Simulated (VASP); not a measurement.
## VASP inputs for GaAs (strained zincblende)

INCAR

```
NELM = 120
SIGMA = 0.01
EDIFF = 1E-7
LREAL = .FALSE.
IBRION = -1
LASPH = .TRUE.
ISMEAR = 0
LCHARG = .FALSE.
NSW = 0
ENCUT = 520
METAGGA = R2SCAN
NBANDS = 16
LWAVE = .FALSE.
ISIF = 2
ALGO = Normal
PREC = Accurate
```

KPOINTS

```
KPOINTS created by Atomic Simulation Environment
0
Gamma
8 8 8
0 0 0
```

KPOINTS_OPT

```
special points
6
Reciprocal
0.0000000000 0.0000000000 0.0000000000 1
-0.5000000000 -0.5000000000 0.0000000000 1
-0.3750000000 -0.3750000000 0.2500000000 1
-0.3750000000 0.0000000000 0.3750000000 1
0.0000000000 0.0000000000 0.5000000000 1
-0.5000000000 -0.2500000000 0.2500000000 1
```

POSCAR

```
Ga As
 1.0000000000000000
     0.0407578471000000    2.8313466658999999    2.8313466658999999
     2.8313466658999999    0.0407578471000000    2.8313466658999999
     2.8313466658999999    2.8313466658999999    0.0407578471000000
 Ga  As
   1   1
Cartesian
  0.0055623797537126  0.0055623797537126  0.0055623797537126
  1.4203004149712875  1.4203004149712875  1.4203004149712872
```

VASP ran with the recommended PBE PAW datasets (18 valence electrons in the cell).

Problem. Estimate the main results of this run.

Solution. gap between bands v and c 1.05 eV; least direct gap 1.05 eV; pressure 1.9 GPa.

Band v is the last that the valence electrons fill when counted band by band, and c is the next. Levels in eV from the top of v:

```csv
point,v−1,v,c,c+1
Γ,0.00,0.00,1.05,3.85
X,-2.99,-2.81,1.61,1.94
K,-4.10,-2.53,2.08,5.18
L,-1.36,-1.26,1.27,4.86
W,-3.79,-3.58,4.90,5.11
```

Time and hardware: the r2SCAN single point behind this (2 atoms in its input) took 94 s of wall time on one MPI rank of Intel Xeon 6975P-C. The command was `mpirun -np 1 vasp_std`. The host was shared with other jobs.
